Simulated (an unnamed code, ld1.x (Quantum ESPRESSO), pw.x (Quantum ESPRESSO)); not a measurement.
beryllium: does the TM potential hold in the solid?

- Element: beryllium (Be)
- Generator: ld1.x (Quantum ESPRESSO) 7.5
- Type: norm-conserving Troullier–Martins (Kleinman–Bylander form)
- Functional: PBEsol
- Relativity: scalar-relativistic
- Frozen core: [He]
- Valence charge: 2
- Reference configuration: 2s2 2p0
- Partial waves: 2p (bound, empty): rc 4.20 bohr; 3d channel at 0.5 Ry: rc 3.70 bohr; 2s (bound): rc 1.85 bohr
- Local potential: the s channel
- Core correction: Bessel-smoothed model core inside 1.55 bohr

Atomic tests: cutoffs needed: 10 Ry and 30 Ry (the cutoffs (Ry, on a coarse ladder) from which the occupation-weighted sum of valence levels, in a spherical-Bessel basis at the reference potential, stays within 10 and 1 mRy of its value at 400 Ry); ghost test: no extra level below or beside the all-electron valence levels (p, d, s, f tested) (spherical-Bessel basis up to 400 Ry, 20 bohr box); largest excitation error: -192 meV (all-electron minus pseudo) for 2s0 2p1, out of 5 test configurations.

Crystal test: bcc Be in pw.x 7.5, no spin, 18³ k-points, Fermi–Dirac smearing 0.01 Ry, cutoffs 50/200 Ry. The reference is all-electron LAPW (unnamed code) with the same functional, mesh and smearing; V0 and B0 come from Birch–Murnaghan fits to the pressures at five volumes. Errors are pseudo minus all-electron; Δ is the rms difference of the E(V) curves that follow from these fits, minima aligned, over ±6 % about the mean V0. Mesh and smearing are coarse, so the numbers serve the comparison and aren't converged zero-temperature values; the lattice is a test structure that the element need not adopt.

All-electron: a0 = 2.493 Å (V0 = 7.75 Å³/atom), B0 = 123.4 GPa.

Problem. How far does the potential miss the all-electron equation of state?

Solution. mean pressure error (GPa): -53.23. The pressure does not cross zero within the volumes sampled, so no fit is given. The largest radius (4.20 bohr) exceeds half the bond length (2.04 bohr), so the spheres overlap, which is one possible source of error among others. This is a poor potential for the solid. The pseudo pressure rises with volume over the whole range, a mechanical instability.

| V (Å³/atom) | P all-electron (GPa) | P pseudo (GPa) |
| --- | --- | --- |
| 7.360 | 6.91 | -55.16 |
| 7.553 | 3.26 | -54.00 |
| 7.747 | 0.00 | -52.86 |
| 7.941 | -2.92 | -51.75 |
| 8.134 | -5.53 | -50.67 |

Problem. At the middle volume, how do free energy and pressure move when the wave cutoff is lowered (ecutrho kept at four times it)?

Solution.

```json
{"cutoff (Ry)": "22", "shift of F (meV/atom)": "+8.1", "shift of P (GPa)": "-0.05"}
{"cutoff (Ry)": "30", "shift of F (meV/atom)": "+2.7", "shift of P (GPa)": "-0.20"}
{"cutoff (Ry)": "40", "shift of F (meV/atom)": "+0.1", "shift of P (GPa)": "-0.03"}
```

The run at the middle volume (195 k-points, 5 iterations) took about 3.6 s on one core of a shared host (Intel(R) Xeon(R) Platinum 8488C, 96 threads, 372 GiB, load 68).
